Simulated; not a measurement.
**MgBeF: forces and stress of a distorted cell**

System: generated MgBeF in the CdI2 structure, one site taken by a third element, strained and with atoms displaced.

Level of theory: PBE (LAPW, all electrons, scalar-relativistic, point nucleus). k-points 3×3×2 (shift 0.0, 0.0, 0.5 mesh steps), Fermi–Dirac smearing of 0.15 eV. The mesh is coarse, so the numbers hold for this sampling and aren't converged over the zone. In metals such a mesh can move stress, forces and moments by their own size. The run is spin-unpolarised. The cell's electron count is odd, so a run with spin could end lower. Atoms are numbered as listed.

```
F Be Mg
1.0
     2.98068    0.08314    0.00133
    -1.41834    2.63596   -0.10417
     0.00217   -0.19517    4.95877
F Be Mg
1 1 1
Direct
  0.07956 0.27529 0.39726
  0.43046 0.99862 0.63679
  0.75989 0.67142 0.14392
```

(1) What forces and pressure does this calculation give?

(2) Switch to r2SCAN by all-electron PAW datasets generated for the cell without frozen cores, scalar-relativistic, point nucleus, all else held.

(3) Repeat with LDA (PW92) by all-electron full-potential LAPW, scalar-relativistic, point nucleus.

Answers

(1) 
Forces (eV/Å): F1 (0.083, 0.343, 0.389); Be2 (-0.144, 0.177, 1.685); Mg3 (0.061, -0.520, -2.075).

Stress xx yy zz yz xz xy in GPa, positive in compression: 6.09 9.18 3.75 4.63 -1.63 3.49.

```
All-electron E − TS, for this scheme : -8570.491 eV
Pressure                             : 6.34 GPa
Largest force                        : 2.140 eV/Å
```

(2) Beside PBE, the pressure decreases by 1.97 GPa to 4.37 GPa, and the forces move by 0.178 eV/Å (r.m.s. over the atoms).

Forces (eV/Å): F1 (0.077, 0.281, 0.158); Be2 (-0.174, 0.202, 1.858); Mg3 (0.097, -0.483, -2.017).

(3) Relative to PBE, the pressure drops by 4.61 GPa to 1.73 GPa, and the forces move by 0.271 eV/Å (r.m.s. over the atoms).

```tsv
atom	Fx (eV/Å)	Fy (eV/Å)	Fz (eV/Å)
F1	0.088	0.244	0.326
Be2	-0.153	0.181	1.405
Mg3	0.065	-0.425	-1.730
```
